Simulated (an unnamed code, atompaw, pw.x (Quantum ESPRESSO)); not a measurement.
## From atom to crystal: PAW (atompaw) potential for Al

```
Element                 : Al
Generator               : atompaw 4.2.0.5
Type                    : PAW
Functional              : PBEsol
Relativity              : scalar-relativistic
Frozen core             : [Ne]
Valence charge          : 3
Reference configuration : 3s2 3p1
Partial waves           : 3s (bound): rc 2.95 bohr; 3s channel at 3.8 Ry: rc 2.95 bohr; 3p (bound): rc 2.95 bohr; 3p channel at 2.5 Ry: rc 2.95 bohr; 3d channel at 0.3 Ry: rc 2.95 bohr; 3d channel at 1.25 Ry: rc 2.95 bohr
Local potential         : bessel scheme, radius 2.60 bohr
Core correction         : smooth core density matched at 1.80 bohr
Augmentation charge     : besselshape compensation charge, radius 2.30 bohr; PAW radius 2.95 bohr; waves and projectors: custom polynom vanderbiltortho
```

Atomic tests: cutoffs needed: 6 Ry and 6 Ry (the cutoffs (Ry, on a coarse ladder) from which the occupation-weighted sum of valence levels, in a spherical-Bessel basis at the reference potential, stays within 10 and 1 mRy of its value at 400 Ry); ghost test: no extra level below or beside the all-electron valence levels (s, p, d, f tested) (spherical-Bessel basis up to 400 Ry, 20 bohr box); lowest eigenvalue of the overlap operator: 0.28 (s channel).

Crystal test: fcc Al in pw.x 7.5, no spin, 14³ k-points, Fermi–Dirac smearing 0.01 Ry, cutoffs 40/400 Ry. The reference is all-electron LAPW (unnamed code) with the same functional, mesh and smearing; V0 and B0 come from Birch–Murnaghan fits to the pressures at five volumes. Errors are pseudo minus all-electron; Δ is the rms difference of the E(V) curves that follow from these fits, minima aligned, over ±6 % about the mean V0. Mesh and smearing are coarse, so the numbers serve the comparison and aren't converged zero-temperature values; the lattice is a test structure that the element need not adopt.

All-electron: a0 = 4.015 Å (V0 = 16.18 Å³/atom), B0 = 81.2 GPa.

Question: How far does the potential miss the all-electron equation of state?

Answer: mean pressure error (GPa): +0.16; a0 (Å): 4.017; a0 error (%): +0.06; B0 error (%): +1.1; Δ (meV/atom): 0.6. The largest radius (2.95 bohr) exceeds half the bond length (2.68 bohr), so the spheres overlap, which is one possible source of error among others.

| V (Å³/atom) | P all-electron (GPa) | P pseudo (GPa) |
| --- | --- | --- |
| 15.397 | 4.49 | 4.74 |
| 15.802 | 2.01 | 2.20 |
| 16.207 | -0.16 | -0.01 |
| 16.612 | -2.03 | -1.92 |
| 17.017 | -3.66 | -3.58 |

Question: At the middle volume, how do free energy and pressure move when the wave cutoff is lowered (ecutrho held at 400 Ry)?

Answer:

| cutoff (Ry) | shift of F (meV/atom) | shift of P (GPa) |
| --- | --- | --- |
| 18 | +0.0 | -0.00 |
| 24 | +0.0 | +0.00 |
| 32 | +0.0 | +0.00 |

The run at the middle volume (104 k-points, 6 iterations) took about 4.4 s on one core of a shared host (AMD EPYC 9R45 96-Core Processor, 96 threads, 376 GiB, load 32).
